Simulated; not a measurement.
# Σ5 (210) boundary in fcc Cu with Si (substitutional): structure and resistance

Aim: the relaxed structure and the specific resistance of the Σ5 (210) boundary in fcc Cu with Si (substitutional).

Program: an electronic-structure code. Level of theory: plane-wave DFT, PBE, PAW files; relaxation of a bicrystal slab with its lowest layers held; PAW set soft_1, in the first sound run; inputs show where later runs differ. Results are calculated unless marked as measured.

## Step 1: The structure

The cell holds 23 atoms: 22 Cu and 1 Si. Its edges and angles: a = 4.427 Å, b = 3.615 Å, c = 29.592 Å, α = 90.0°, β = 90.0°, γ = 65.9°. It derives from Cu. built on the (2 1 0) plane; 2 overlapping atoms removed and the grains opened by 0 Å. Vacuum lies along c.

## Step 2: Relaxing the bicrystal

The boundary is built by mirroring the lower grain in the boundary plane and removing any atoms that overlap; then the Si is put in at the boundary. A thin bicrystal slab is relaxed first, with the lowest layers held and the upper grain free to shift and open.

Contents of input.yaml:

```yaml
crystal:
  lattice:
    - [4.4274037203, 0.0, 0.0]
    - [1.4758012401, 3.2999918941, 0.0]
    - [0.0, 0.0, 29.5915814808]
  atoms:
    - { symbol: Cu, position: [1.0e-10, 0.9999999999, 0.1689669747] }
    - { symbol: Cu, position: [0.6000000001, 0.6999999999, 0.1962831771] }
    - { symbol: Cu, position: [0.2000000001, 0.3999999999, 0.2235993796] }
    - { symbol: Cu, position: [0.8000000001, 0.0999999999, 0.250915582] }
    - { symbol: Cu, position: [0.4000000001, 0.7999999999, 0.2782317844] }
    - { symbol: Cu, position: [1.0e-10, 0.5, 0.3055479868] }
    - { symbol: Cu, position: [0.6000000001, 0.2, 0.3328641892] }
    - { symbol: Cu, position: [0.2, 0.9, 0.3601803916] }
    - { symbol: Cu, position: [0.8, 0.6, 0.3874965941] }
    - { symbol: Cu, position: [0.4, 0.3, 0.4148127965] }
    - { symbol: Si, position: [0.0, 0.0, 0.4421289989] }
    - { symbol: Cu, position: [0.8, 0.6, 0.4967614037] }
    - { symbol: Cu, position: [0.2, 0.9, 0.5240776062] }
    - { symbol: Cu, position: [0.6000000001, 0.2, 0.5513938086] }
    - { symbol: Cu, position: [1.0e-10, 0.5, 0.578710011] }
    - { symbol: Cu, position: [0.4000000001, 0.7999999999, 0.6060262134] }
    - { symbol: Cu, position: [0.8000000001, 0.0999999999, 0.6333424158] }
    - { symbol: Cu, position: [0.2000000001, 0.3999999999, 0.6606586182] }
    - { symbol: Cu, position: [0.6000000001, 0.6999999999, 0.6879748207] }
    - { symbol: Cu, position: [1.0e-10, 0.9999999999, 0.7152910231] }
    - { symbol: Cu, position: [0.4000000002, 0.2999999999, 0.7426072255] }
    - { symbol: Cu, position: [0.8000000002, 0.5999999999, 0.7699234279] }
    - { symbol: Cu, position: [0.2000000002, 0.8999999999, 0.7972396303] }
kpoints:
  mp_grid: { grid: [7, 7, 1] }
hamiltonian:
  xc: pbe
  pseudopotentials: { kind: paw, paw: { folder: soft_1 } }
scf:
  occupations: { method: fermi_dirac, width: 0.1 }
relax:
  f_tol: 0.03
  max_steps: 80
  constraints: [{ sites: [0, 1, 2, 3] }]
```

Launch:

```
$ dft run input.yaml --threads 4 --pin off --max-ram 15360MiB --backend cpu --events-out ev --progress --plain --runs-dir out
```

Numbers of over 12 decimals in the logs are rounded to 6 here.

The program printed:

```text
Engine: dft, aarch64-unknown-linux-gnu
Pseudopotentials: kind: paw
Pseudopotential: Cu, paw, valence charge 19, recommended cutoff 420 eV (normal), soft_1/Cu.paw
Pseudopotential: Si, paw, valence charge 4, recommended cutoff 420 eV (normal), soft_1/Si.paw
Functional definition: PBE
  parameter kappa = 0.804
  parameter beta = 0.066725
  exchange = pbe_x(kappa = kappa, mu = beta*pi^2/3)
  correlation = pbe_c(beta = beta)
Crystal: 23 atoms, lattice volume = 432.345 Å³
Basis set: ecut = 420 eV, 8449 PW (Γ), exchange–correlation on 60×50×400 points (8 copies of the dense FFT grid, shifted against one another)
Bands: 254, of which v1, the nominal top of the filled ones, is band 211 counted from 1 (210 counted from 0)
Symmetry: 2 space group operations
Space group: Cm (ITA 8), of the structure as read, at distance tolerance 7.6e-5 Å
k-points: 16 of 49 (time reversal used)
Non-local potential: Cu, projectors of the file, l = 0: 3, l = 1: 2, l = 2: 3, l = 3: 1
Non-local potential: Si, projectors of the file, l = 0: 2, l = 1: 2, l = 2: 1
PAW form: soft (Blöchl's): semilocal exchange-correlation on the pseudo side does not see the compensation charge
PAW one-centre angular grid: Cu, 590 points (default); XC on 64 Gauss nodes
PAW one-centre angular grid: Si, 110 points (default); XC on 64 Gauss nodes
Initial density: superposition of atomic densities (neutral atoms: chi_scale 0, normalization atom)
Initial wavefunctions: pseudopotential atomic-orbital guess
Functional: x = pbe(κ = 0.804, μ = 0.219515), c = pbe(β = 0.066725)
SCF iter   1: F=—  HF=-146405.903892 eV  |F-HF|=—  |Δ(HF+E_count)|=         —  Δρ=2.07e-1  dr2=1.16e2  ethr=3.10e-3  ⟨swp⟩=6.0  Hψ=15701  notcnv=0  defer=162
preconditioner: auto → LDOS  [metal: Δε(μ)=0.004 eV  Ē_g=7.892 eV  σ=0.100 eV  W_gap=0.01  n_scr=142 (ndim 8)  ℏωp=28.0 eV  f_vac=0.321  D(μ)=11.37/eV (n_scr^D=94)  β→1.0]
SCF iter   2: F=—  HF=-146525.644945 eV  |F-HF|=—  |Δ(HF+E_count)|=    1.20e2  Δρ=4.12e-1  dr2=4.24e2  ethr=3.10e-3  ⟨swp⟩=4.0  Hψ=12787  notcnv=0  defer=410  recentre
SCF iter   3: F=—  HF=-146387.757813 eV  |F-HF|=—  |Δ(HF+E_count)|=    1.38e2  Δρ=5.71e-2  dr2=1.08e1  ethr=3.10e-3  ⟨swp⟩=4.0  Hψ=10610  notcnv=0  defer=450
SCF iter   4: F=—  HF=-146386.552253 eV  |F-HF|=—  |Δ(HF+E_count)|=    1.21e0  Δρ=2.93e-2  dr2=2.15e0  ethr=2.55e-3  ⟨swp⟩=2.1  Hψ=6695  notcnv=0  defer=440
SCF iter   5: F=—  HF=-146386.156956 eV  |F-HF|=—  |Δ(HF+E_count)|=   3.95e-1  Δρ=5.93e-3  dr2=1.87e-1  ethr=5.09e-4  ⟨swp⟩=2.0  Hψ=8178  notcnv=0  defer=448
SCF iter   6: F=—  HF=-146386.164661 eV  |F-HF|=—  |Δ(HF+E_count)|=   7.71e-3  Δρ=2.85e-3  dr2=2.84e-2  ethr=4.43e-5  ⟨swp⟩=2.1  Hψ=5319  notcnv=0  defer=448
SCF iter   7: F=—  HF=-146386.165626 eV  |F-HF|=—  |Δ(HF+E_count)|=   9.65e-4  Δρ=8.33e-4  dr2=2.90e-3  ethr=6.73e-6  ⟨swp⟩=2.0  Hψ=5476  notcnv=0  defer=448
SCF iter   8: F=—  HF=-146386.166739 eV  |F-HF|=—  |Δ(HF+E_count)|=   1.11e-3  Δρ=4.92e-4  dr2=9.92e-4  ethr=6.88e-7  ⟨swp⟩=2.0  Hψ=5852  notcnv=0  defer=448
SCF iter   9: F=—  HF=-146386.166777 eV  |F-HF|=—  |Δ(HF+E_count)|=   3.83e-5  Δρ=2.26e-4  dr2=3.33e-4  ethr=2.35e-7  ⟨swp⟩=2.0  Hψ=4896  notcnv=0  defer=448
SCF iter  10: F=—  HF=-146386.166781 eV  |F-HF|=—  |Δ(HF+E_count)|=   4.22e-6  Δρ=8.62e-5  dr2=3.51e-5  ethr=7.89e-8  ⟨swp⟩=2.0  Hψ=5421  notcnv=0  defer=448
SCF iter  11: F=-146386.166780 eV  HF=-146386.166784 eV  |F-HF|=4.16e-6  |Δ(HF+E_count)|=   2.67e-6  Δρ=4.90e-5  dr2=8.68e-6  ethr=5.33e-9  ⟨swp⟩=4.0  Hψ=12727  notcnv=0
SCF 1 converged in 11 iterations: F = -146386.166780 eV  dr2 = 8.68e-6
  greatest PAW one-centre occupation: 1.000 electrons in one spin orbital (limit 2), on the Cu atom at site 0 (counted from 0), in its partial waves of l = 0
relax step   1: F+E_penalty+E_count = -146386.16677983 eV  Δ(F+E_penalty+E_count) = +0.000e0 eV  max|allowed force component| = 7.009e-1 eV/Å  Δτ_max = 0.0000 Å  (11 SCF iters, dr2 threshold 2.25e-5 eV, accepted)
Initial density: handed on by an earlier stage of this run
Initial wavefunctions: those handed on with the density
iter 1 solved again at ethr=6.83e-4 eV; its pass at ethr=3.10e-3 eV (dr2=2.88e0 eV) is discarded
SCF iter   1: F=—  HF=-146387.012734 eV  |F-HF|=—  |Δ(HF+E_count)|=         —  Δρ=2.73e-2  dr2=2.85e0  ethr=6.83e-4  ⟨swp⟩=1.1  Hψ=17020  notcnv=0  defer=342
preconditioner: auto → LDOS  [metal: Δε(μ)=0.058 eV  Ē_g=8.689 eV  σ=0.100 eV  W_gap=0.14  n_scr=142 (ndim 8)  ℏωp=28.0 eV  f_vac=0.324  D(μ)=8.00/eV (n_scr^D=34)  β→1.0]
SCF iter   2: F=—  HF=-146387.338055 eV  |F-HF|=—  |Δ(HF+E_count)|=   3.25e-1  Δρ=3.90e-2  dr2=4.07e0  ethr=6.75e-4  ⟨swp⟩=3.3  Hψ=6993  notcnv=0  defer=342
SCF iter   3: F=—  HF=-146386.487462 eV  |F-HF|=—  |Δ(HF+E_count)|=   8.51e-1  Δρ=6.96e-3  dr2=7.06e-1  ethr=6.75e-4  ⟨swp⟩=2.1  Hψ=7037  notcnv=0  defer=454
SCF iter   4: F=—  HF=-146386.464409 eV  |F-HF|=—  |Δ(HF+E_count)|=   2.31e-2  Δρ=2.69e-3  dr2=6.79e-2  ethr=1.67e-4  ⟨swp⟩=2.0  Hψ=4437  notcnv=0  defer=454
SCF iter   5: F=—  HF=-146386.467309 eV  |F-HF|=—  |Δ(HF+E_count)|=   2.90e-3  Δρ=3.54e-3  dr2=3.20e-2  ethr=1.61e-5  ⟨swp⟩=2.3  Hψ=6672  notcnv=0  defer=454
SCF iter   6: F=—  HF=-146386.461969 eV  |F-HF|=—  |Δ(HF+E_count)|=   5.34e-3  Δρ=4.36e-4  dr2=2.15e-3  ethr=7.58e-6  ⟨swp⟩=2.0  Hψ=6666  notcnv=0  defer=454
SCF iter   7: F=—  HF=-146386.461846 eV  |F-HF|=—  |Δ(HF+E_count)|=   1.23e-4  Δρ=2.89e-4  dr2=1.16e-3  ethr=5.10e-7  ⟨swp⟩=2.0  Hψ=5906  notcnv=0  defer=454
SCF iter   8: F=—  HF=-146386.461936 eV  |F-HF|=—  |Δ(HF+E_count)|=   9.05e-5  Δρ=1.15e-4  dr2=1.71e-4  ethr=2.74e-7  ⟨swp⟩=1.2  Hψ=3643  notcnv=0  defer=454
SCF iter   9: F=-146386.461925 eV  HF=-146386.461939 eV  |F-HF|=1.41e-5  |Δ(HF+E_count)|=   2.91e-6  Δρ=7.04e-5  dr2=2.24e-5  ethr=7.28e-9  ⟨swp⟩=2.9  Hψ=14651  notcnv=0
SCF 2 converged in 9 iterations: F = -146386.461925 eV  dr2 = 2.24e-5
relax step   2: F+E_penalty+E_count = -146386.46192514 eV  Δ(F+E_penalty+E_count) = -2.951e-1 eV  max|allowed force component| = 5.885e-1 eV/Å  Δτ_max = 0.1938 Å  (9 SCF iters, dr2 threshold 3.07e-5 eV, accepted)
iter 1 solved again at ethr=2.51e-4 eV; its pass at ethr=3.10e-3 eV (dr2=1.06e0 eV) is discarded
SCF iter   1: F=—  HF=-146386.984609 eV  |F-HF|=—  |Δ(HF+E_count)|=         —  Δρ=2.07e-2  dr2=1.05e0  ethr=2.51e-4  ⟨swp⟩=1.9  Hψ=14189  notcnv=0  defer=438
preconditioner: auto → LDOS  [metal: Δε(μ)=0.025 eV  Ē_g=8.735 eV  σ=0.100 eV  W_gap=0.06  n_scr=142 (ndim 8)  ℏωp=28.0 eV  f_vac=0.327  D(μ)=7.90/eV (n_scr^D=34)  β→1.0]
SCF iter   2: F=—  HF=-146387.001295 eV  |F-HF|=—  |Δ(HF+E_count)|=   1.67e-2  Δρ=2.47e-2  dr2=1.52e0  ethr=2.50e-4  ⟨swp⟩=2.1  Hψ=7256  notcnv=0  defer=438
SCF iter   3: F=—  HF=-146386.772021 eV  |F-HF|=—  |Δ(HF+E_count)|=   2.29e-1  Δρ=1.33e-2  dr2=4.77e-1  ethr=2.50e-4  ⟨swp⟩=2.0  Hψ=8293  notcnv=0  defer=443
SCF iter   4: F=—  HF=-146386.683689 eV  |F-HF|=—  |Δ(HF+E_count)|=   8.83e-2  Δρ=3.21e-3  dr2=2.91e-2  ethr=1.13e-4  ⟨swp⟩=2.0  Hψ=5438  notcnv=0  defer=443
SCF iter   5: F=—  HF=-146386.678150 eV  |F-HF|=—  |Δ(HF+E_count)|=   5.54e-3  Δρ=1.68e-3  dr2=8.09e-3  ethr=6.90e-6  ⟨swp⟩=2.4  Hψ=7024  notcnv=0  defer=443
SCF iter   6: F=—  HF=-146386.676751 eV  |F-HF|=—  |Δ(HF+E_count)|=   1.40e-3  Δρ=2.32e-4  dr2=6.89e-4  ethr=1.92e-6  ⟨swp⟩=2.0  Hψ=5531  notcnv=0  defer=443
SCF iter   7: F=—  HF=-146386.676831 eV  |F-HF|=—  |Δ(HF+E_count)|=   8.04e-5  Δρ=3.82e-4  dr2=8.25e-4  ethr=1.63e-7  ⟨swp⟩=2.5  Hψ=6770  notcnv=0  defer=443
SCF iter   8: F=—  HF=-146386.676810 eV  |F-HF|=—  |Δ(HF+E_count)|=   2.14e-5  Δρ=2.21e-4  dr2=2.49e-4  ethr=1.63e-7  ⟨swp⟩=2.1  Hψ=4829  notcnv=0  defer=443
SCF iter   9: F=-146386.676774 eV  HF=-146386.676787 eV  |F-HF|=1.29e-5  |Δ(HF+E_count)|=   2.28e-5  Δρ=4.54e-5  dr2=1.71e-5  ethr=5.13e-9  ⟨swp⟩=3.0  Hψ=14916  notcnv=0
SCF 3 converged in 9 iterations: F = -146386.676774 eV  dr2 = 1.71e-5
relax step   3: F+E_penalty+E_count = -146386.67677415 eV  Δ(F+E_penalty+E_count) = -2.148e-1 eV  max|allowed force component| = 3.537e-1 eV/Å  Δτ_max = 0.1942 Å  (9 SCF iters, dr2 threshold 2.16e-5 eV, accepted)
[...]
relax step   4: F+E_penalty+E_count = -146386.75634036 eV  Δ(F+E_penalty+E_count) = -7.957e-2 eV  max|allowed force component| = 1.039e-1 eV/Å  Δτ_max = 0.2000 Å  (9 SCF iters, dr2 threshold 4.52e-5 eV, accepted)
[...]
relax step   5: F+E_penalty+E_count = -146386.77406562 eV  Δ(F+E_penalty+E_count) = -1.773e-2 eV  max|allowed force component| = 2.776e-2 eV/Å  Δτ_max = 0.1412 Å  (10 SCF iters, dr2 threshold 9.32e-7 eV, accepted)
[...]
relax step   6: F+E_penalty+E_count = -146386.77406603 eV  Δ(F+E_penalty+E_count) = -4.115e-7 eV  max|allowed force component| = 2.765e-2 eV/Å  Δτ_max = 0.0000 Å  (4 SCF iters, accepted)
[...]
relax step   7: F+E_penalty+E_count = -146386.77595286 eV  Δ(F+E_penalty+E_count) = -1.887e-3 eV  max|allowed force component| = 2.499e-2 eV/Å  Δτ_max = 0.0735 Å  (11 SCF iters, accepted)
SCF iter   1: F=—  HF=-146386.779803 eV  |F-HF|=—  |Δ(HF+E_count)|=         —  Δρ=1.87e-3  dr2=6.71e-3  ethr=2.71e-5  ⟨swp⟩=3.0  Hψ=8602  notcnv=0  defer=451
preconditioner: auto → LDOS  [metal: Δε(μ)=0.033 eV  Ē_g=8.847 eV  σ=0.100 eV  W_gap=0.08  n_scr=142 (ndim 8)  ℏωp=28.0 eV  f_vac=0.335  D(μ)=7.75/eV (n_scr^D=34)  β→1.0]
SCF iter   2: F=—  HF=-146386.777532 eV  |F-HF|=—  |Δ(HF+E_count)|=   2.27e-3  Δρ=6.44e-4  dr2=1.84e-3  ethr=1.59e-6  ⟨swp⟩=2.5  Hψ=7955  notcnv=0  defer=451
SCF iter   3: F=—  HF=-146386.777078 eV  |F-HF|=—  |Δ(HF+E_count)|=   4.54e-4  Δρ=4.53e-4  dr2=5.80e-4  ethr=4.35e-7  ⟨swp⟩=2.9  Hψ=7773  notcnv=0  defer=451
SCF iter   4: F=—  HF=-146386.776986 eV  |F-HF|=—  |Δ(HF+E_count)|=   9.14e-5  Δρ=1.91e-4  dr2=9.17e-5  ethr=1.37e-7  ⟨swp⟩=2.5  Hψ=7146  notcnv=0  defer=451
SCF iter   5: F=—  HF=-146386.776670 eV  |F-HF|=—  |Δ(HF+E_count)|=   3.16e-4  Δρ=5.08e-5  dr2=7.27e-6  ethr=2.17e-8  ⟨swp⟩=2.4  Hψ=5811  notcnv=0  defer=451
SCF iter   6: F=—  HF=-146386.776670 eV  |F-HF|=—  |Δ(HF+E_count)|=   1.68e-8  Δρ=2.05e-5  dr2=1.19e-6  ethr=1.72e-9  ⟨swp⟩=2.4  Hψ=7069  notcnv=0  defer=451
SCF iter   7: F=—  HF=-146386.776670 eV  |F-HF|=—  |Δ(HF+E_count)|=   1.97e-7  Δρ=1.01e-5  dr2=3.47e-7  ethr=2.81e-10  ⟨swp⟩=2.1  Hψ=6650  notcnv=0  defer=451
SCF iter   8: F=—  HF=-146386.776670 eV  |F-HF|=—  |Δ(HF+E_count)|=   4.51e-9  Δρ=4.76e-6  dr2=1.02e-7  ethr=8.23e-11  ⟨swp⟩=2.6  Hψ=5549  notcnv=0  defer=451
SCF iter   9: F=-146386.776670 eV  HF=-146386.776670 eV  |F-HF|=3.13e-8  |Δ(HF+E_count)|=   1.10e-8  Δρ=1.80e-6  dr2=2.75e-8  ethr=2.37e-11  ⟨swp⟩=3.9  Hψ=11799  notcnv=0
SCF 8 converged in 9 iterations: F = -146386.776670 eV  dr2 = 2.75e-8
relax step   8: F+E_penalty+E_count = -146386.77667033 eV  Δ(F+E_penalty+E_count) = -7.175e-4 eV  max|allowed force component| = 1.907e-2 eV/Å  Δτ_max = 0.0344 Å  (9 SCF iters, accepted)
SCF converged after 9 iterations
Free energy (F): -146386.776670 eV
Harris-Foulkes:  -146386.776670 eV  (|F-HF|=3.13e-8)
Internal energy: -146386.524207 eV  (E = F + TS)
E sigma→0 (E₀):  -146386.650439 eV
Entropy (-TS):   -0.252463 eV (-10.977 meV/atom)
Fermi energy:    8.631806 eV
--- Per-component energies (eV) ---
  E_band       = -11278.937384
  E_kinetic    = 5791.993566
  E_local      = -752863.717490  (includes V_loc(G=0)·N_el)
  E_nonlocal   = 19620.909913
  E_hartree    = 367254.968725
  E_xc         = -1566.554624
  E_vxc        = -1997.009847  (∫ρ·V_xc dr)
  E_paw        = -40457.020748  (= ΣΔE_a)
  E_vpaw       = -16341.124593  (= ΣTr[D̂ρ^β])
  E_aug_tail   = 0.021702  (compensation charges beyond the density's cutoff)
  E_ewald      = 255832.874748
  E_smearing   = -0.252463  (= −TS)
  E_closure    = -0.000000  (closes the sum)
  Σ components = -146386.776670   (vs F -146386.776670, Δ=0.00e0)
--- Forces (eV/Å), atoms counted from 1 ---
  atom   1  Cu    -0.02486959     0.01112202     0.52575675
  atom   2  Cu     0.02017507    -0.00902256    -0.07296463
  atom   3  Cu     0.01713995    -0.00766522    -0.34765975
  atom   4  Cu    -0.02362482     0.01056534    -0.12050787
  atom   5  Cu     0.00147025    -0.00065751    -0.00511548
  atom   6  Cu    -0.00642207     0.00287204     0.01011587
  atom   7  Cu     0.01343998    -0.00601054     0.00579992
  atom   8  Cu    -0.01907082     0.00852873     0.00591342
  atom   9  Cu     0.01078005    -0.00482098    -0.00762303
  atom  10  Cu    -0.01199399     0.00536388    -0.00055888
  atom  11  Si     0.01077609    -0.00481922     0.00295669
  atom  12  Cu     0.00279117    -0.00124825     0.01895592
  atom  13  Cu    -0.00237622     0.00106268     0.00247697
  atom  14  Cu     0.00536526    -0.00239942    -0.00755588
  atom  15  Cu    -0.00065029     0.00029082    -0.01477475
  atom  16  Cu    -0.00269831     0.00120672    -0.01175878
  atom  17  Cu     0.00140192    -0.00062696    -0.00248453
  atom  18  Cu     0.00034080    -0.00015241    -0.00045336
  atom  19  Cu     0.00167010    -0.00074689     0.00284509
  atom  20  Cu     0.00303034    -0.00135521     0.00645239
  atom  21  Cu    -0.00125583     0.00056162     0.00675145
  atom  22  Cu     0.00270212    -0.00120842     0.00341027
  atom  23  Cu     0.00192040    -0.00085883     0.00000902
  max |Σ_I F_I| component: 4.15e-5 eV/Å
--- Relaxed structure (8 steps of the walk, 8 accepted, 0 SCFs on fresh bases) ---
  F+E_penalty+E_count = -146386.77667033 eV   max|allowed force component| = 1.907e-2 eV/Å
  atoms:
    - { symbol: Cu, position: [9.999989725173464e-11, 1.000000, 0.1689669747] }
    - { symbol: Cu, position: [0.6000000001, 0.700000, 0.1962831771] }
    - { symbol: Cu, position: [0.2000000001, 0.400000, 0.223599] }
    - { symbol: Cu, position: [0.800000, 0.100000, 0.250916] }
    - { symbol: Cu, position: [0.401913, 0.799043, 0.279311] }
    - { symbol: Cu, position: [0.000914742, 0.499543, 0.306238] }
    - { symbol: Cu, position: [0.604269, 0.197865, 0.334387] }
    - { symbol: Cu, position: [0.211189, 0.894406, 0.360954] }
    - { symbol: Cu, position: [0.796758, 0.601621, 0.389766] }
    - { symbol: Cu, position: [0.404494, 0.297753, 0.435997] }
    - { symbol: Si, position: [0.000390161, -0.00019508, 0.434499] }
    - { symbol: Cu, position: [0.802437, 0.598781, 0.479490] }
    - { symbol: Cu, position: [0.215963, 0.892019, 0.508016] }
    - { symbol: Cu, position: [0.607553, 0.196224, 0.534644] }
    - { symbol: Cu, position: [0.00581071, 0.497095, 0.562904] }
    - { symbol: Cu, position: [0.407276, 0.796362, 0.590024] }
    - { symbol: Cu, position: [0.805280, 0.097360, 0.617997] }
    - { symbol: Cu, position: [0.204951, 0.397525, 0.645272] }
    - { symbol: Cu, position: [0.600828, 0.699586, 0.672588] }
    - { symbol: Cu, position: [-0.000690912, 1.000345, 0.699922] }
    - { symbol: Cu, position: [0.405634, 0.297183, 0.729271] }
    - { symbol: Cu, position: [0.801317, 0.599342, 0.755107] }
    - { symbol: Cu, position: [0.197183, 0.901409, 0.778599] }
```

The job ended after 11 min (4 threads of Arm Neoverse V1, shared host; peak memory 3 GiB; 41 min of CPU time).

The steps of the relaxation:

| step | energy less that of the first step (eV) | largest force component (eV/Å) |
| --- | --- | --- |
| 1 | 0.0000 | 0.7009 |
| 2 | -0.2951 | 0.5885 |
| 3 | -0.5100 | 0.3537 |
| 4 | -0.5896 | 0.1039 |
| 5 | -0.6073 | 0.0278 |
| 6 | -0.6073 | 0.0276 |
| 7 | -0.6092 | 0.0250 |
| 8 | -0.6099 | 0.0191 |

Forces are held to the 2 operations that the run works with; a distortion that breaks them can't arise in this run.

The atoms that moved most (Å):

```csv
atom,dx,dy,dz,length
Cu10,0.017,-0.007,0.627,0.627
Cu23,-0.010,0.005,-0.552,0.552
Cu12,0.009,-0.004,-0.511,0.511
Cu14,0.028,-0.012,-0.496,0.497
Cu13,0.059,-0.026,-0.475,0.480
Cu16,0.027,-0.012,-0.474,0.474
Cu15,0.021,-0.010,-0.468,0.468
Cu18,0.018,-0.008,-0.455,0.456
```

Numbers from this step:

```yaml
free_energy: -146386.7767 eV
energy_at_zero_smearing: -146386.6504 eV
fermi_energy: 8.632 eV
```

The largest force component on a free atom ends at 0.019 eV/Å, under the tolerance of 0.03, after 8 steps.

(Part 1 of 2 ends here.)

[Logs are printed without paths, hosts, clocks, repeated set-up lines and the standing remarks that a program may print on its own settings, such as how far it seeks lower states.]

[Hosts, paths, dates, database ids (printed as entryN), source tags and the programs' standing remarks are cut or masked in the printed files.]
